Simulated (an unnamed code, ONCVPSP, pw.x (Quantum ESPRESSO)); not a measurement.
# Equation-of-state test of one ONCV potential (Pa (Z = 91))

ONCVPSP 4.0.1.1 (patched build) input, shortened (lines: element, Z, core and valence counts, functional; n l f; lmax; l rc ep ncon nbas qcut; lloc lpopt rc5 dvloc0; l nproj debl; icmod fcfact rcfact), PBE, scalar-relativistic:

```
  Pa 91.00   13    5        4      upf
    1    0    2.00
    2    0    2.00
    2    1    6.00
    3    0    2.00
    3    1    6.00
    3    2   10.00
    4    0    2.00
    4    1    6.00
    4    2   10.00
    4    3   14.00
    5    0    2.00
    5    1    6.00
    5    2   10.00
    5    3    2.00
    6    0    2.00
    6    1    6.00
    6    2    1.00
    7    0    2.00
    3
    0    2.20    0.00    3    7    5.00
    1    2.95    0.00    4    7    3.80
    2    4.00    0.00    3    8    3.90
    3    1.75    0.00    5   10   11.50
    3    5    1.75    0.00
    0    2    3.50
    1    1    2.80
    2    1    0.90
    3    0    2.50
    3    2.75    1.10
```

Atomic tests: cutoffs needed: 43 Ha and 50 Ha (the cutoffs (Ha) at which the residual kinetic energy of the hardest occupied pseudo-wave falls to 1 and 0.1 mHa per electron); ghost test: ghosts flagged at negative energy: s at -175.5 eV, p at -78.0 eV, d at -12.4 eV; no localised positive-energy state flagged; a true bound ghost makes a file unfit for plane-wave use; configuration tests: 2 of 4 tests not solved or not reliable.

Crystal test: fcc Pa in pw.x 7.5, no spin, 12³ k-points, Fermi–Dirac smearing 0.01 Ry, cutoffs 115/460 Ry. The reference is all-electron LAPW (unnamed code) with the same functional, mesh and smearing; V0 and B0 come from Birch–Murnaghan fits to the pressures at five volumes. Errors are pseudo minus all-electron; Δ is the rms difference of the E(V) curves that follow from these fits, minima aligned, over ±6 % about the mean V0. Mesh and smearing are coarse, so the numbers serve the comparison and aren't converged zero-temperature values; the lattice is a test structure that the element need not adopt.

All-electron: a0 = 4.665 Å (V0 = 25.38 Å³/atom), B0 = 92.7 GPa.

Task: How far does the potential miss the all-electron equation of state?

Result: mean pressure error (GPa): +40.86. The pressure does not cross zero within the volumes sampled, so no fit is given. The largest radius (4.00 bohr) exceeds half the bond length (3.11 bohr), so the spheres overlap, which is one possible source of error among others. This is a poor potential for the solid. Note: ghosts flagged at negative energy: s at -175.5 eV, p at -78.0 eV, d at -12.4 eV; no localised positive-energy state flagged. A true bound ghost makes a file unfit for plane-wave use. Atomic configuration tests: 2 of 4 tests not solved or not reliable.

| V (Å³/atom) | P all-electron (GPa) | P pseudo (GPa) |
| --- | --- | --- |
| 23.947 | 6.09 | 45.69 |
| 24.577 | 3.20 | 43.22 |
| 25.207 | 0.66 | 41.34 |
| 25.837 | -1.58 | 39.95 |
| 26.467 | -3.55 | 38.89 |

Task: At the middle volume, how do free energy and pressure move when the wave cutoff is lowered (ecutrho kept at four times it)?

Result:

```csv
cutoff (Ry),shift of F (meV/atom),shift of P (GPa)
52,+13136.0,-379.95
69,+969.9,-45.98
92,+149.9,+2.18
```

The run at the middle volume (72 k-points, 21 iterations) took about 1.8 min on one core of a shared host (Neoverse-V2, 96 threads, 742 GiB, load 37).
